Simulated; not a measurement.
Structure: a free-standing honeycomb monolayer of BaTe, at its r2SCAN minimum. In-plane lattice: a = 5.703 Å, b = 5.703 Å, γ = 120.0°; thickness between the outer nuclei 0.00 Å. Ba is surrounded by 3 Te at 3.29 Å; Te is surrounded by 3 Ba at 3.29 Å.

```
Ba Te
1.0
     5.70285    0.00000    0.00000
    -2.85142    4.93881    0.00000
     0.00000    0.00000   24.60000
Ba Te
1 1
Direct
  0.33333 0.66667 0.33329
  0.66667 0.33333 0.33337
```
Two periodic directions, a and b.

4 runs of the program on this cell differ in the functional (and in the settings that go with it). Levels are in eV from each run's valence top; v1 is the last filled band, c1 the first empty one.

Run A, mean stress -0.8 N/m (compression positive):
```tsv
point	v2	v1	c1	c2
Γ	-0.59	0.00	2.44	3.79
M	-0.12	-0.03	3.29	3.36
K	-0.13	-0.03	2.87	3.10
```

Run B, mean stress 0.0 N/m (compression positive):
```tsv
point	v2	v1	c1	c2
Γ	-0.57	0.00	3.10	4.41
M	-0.11	-0.01	3.84	4.05
K	-0.12	-0.01	3.39	3.65
```

Run C, mean stress 0.0 N/m (compression positive):
```tsv
point	v2	v1	c1	c2
Γ	-0.58	0.00	2.52	3.92
M	-0.12	-0.02	3.39	3.42
K	-0.12	-0.01	2.99	3.19
```

Run D, mean stress -0.1 N/m (compression positive):
```tsv
point	v2	v1	c1	c2
Γ	-0.64	0.00	3.93	5.19
M	-0.11	-0.04	4.92	4.96
K	-0.12	-0.05	4.48	4.72
```

Problem. Match the runs to LDA, PBE, r2SCAN, PBE0.

Solution. A is LDA, B is r2SCAN, C is PBE, D is PBE0. In order of the gap: LDA 2.44, PBE 2.52, r2SCAN 3.10, PBE0 3.93 eV.

All values are calculated for a non-magnetic cell, which may be hypothetical.

No spin-orbit coupling is included; it can move band edges with weight on the heavy atoms by tenths of an eV.

The program warns that its thresholds are loose for a hybrid's stress.

Wall time of the runs with 2 atoms in the input: LDA single point, 6.4 s on 2 threads; PBE band structure, 10 s on 2 threads; PBE relaxation, 16 s on one NVIDIA H100 GPU, with 2 threads; r2SCAN single point, 16 s on 2 threads; r2SCAN relaxation, 19 s on one NVIDIA H100 GPU, with 2 threads; PBE0 single point, 97 s on one NVIDIA H100 GPU, with 2 threads. They ran on 2 threads of AMD EPYC 7R13 (Zen 3), plus one NVIDIA H100 GPU for 3 of the runs. This isn't a like-for-like benchmark. The hosts were shared, and the program was a development build.
